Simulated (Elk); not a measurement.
# Core-level binding energy of V in elemental V

```
V
1.0
     2.99837    0.00000    0.00000
     0.00000    2.99837    0.00000
     0.00000    0.00000    2.99837
V
2
Direct
  0.00000 0.00000 0.00000
  0.50000 0.50000 0.50000
```

The cell is held at a set volume and isn't relaxed, so it needn't be at zero pressure.

Computed with Elk 11.2.3 (with local patches); functional PBE, scalar-relativistic. Settings: a Γ-centred 9×9×9 k mesh, Fermi–Dirac smearing of 0.082 eV, R·Kmax = 7, lmax = 8, sphere radii V 2.33 bohr, no spin polarisation. Methods: all-electron APW+lo with Dirac cores.

Elk's basis wasn't converged run by run.

Part or all of an electron is taken from a core state of atom 1 (V) and put into the lowest empty bands, so the cell stays neutral. The hole repeats at 3.0 Å and is shared by both spins, which makes its energy higher than that of a spin-polarised hole, most of all for deep s shells.

```
      hole  ground-state level below the Fermi level (eV)  ΔE per electron (eV)  level below the new Fermi level (eV)  valence charge drawn into the sphere (e)
0.50 in 1s                                        5357.15               5421.37                               5485.68                                     0.563
0.75 in 1s                                        5357.15               5453.35                               5549.23                                         ?
1.00 in 1s                                        5357.15               5485.14                               5611.98                                     1.135
```

(1) What belongs in the row "0.75 in 1s", column "valence charge drawn into the sphere (e)"?

(2) Which two entries should agree by Slater's transition-state argument, and do they?

(3) Replace the atom by Cr (the equivalent core). How alike is the screening?

Results:

(1) 0.848.

(2) The level at half a hole and the energy of the whole hole: 5485.68 against 5485.14 eV, a difference of 0.55 eV. The whole hole costs 128.0 eV more than the depth of the ground-state level.

(3) The sphere gains 1.116 e over the ground state, against 1.135 e of valence charge with the whole hole.

Timing: 5 timed runs behind this (inputs of 2 atoms) took 5.7 to 7.4 s of wall time each (median 7.1 s), on one thread of Arm Neoverse V2. Launch command: `OMP_NUM_THREADS=1 elk`. The hosts were shared, so the times are rough.
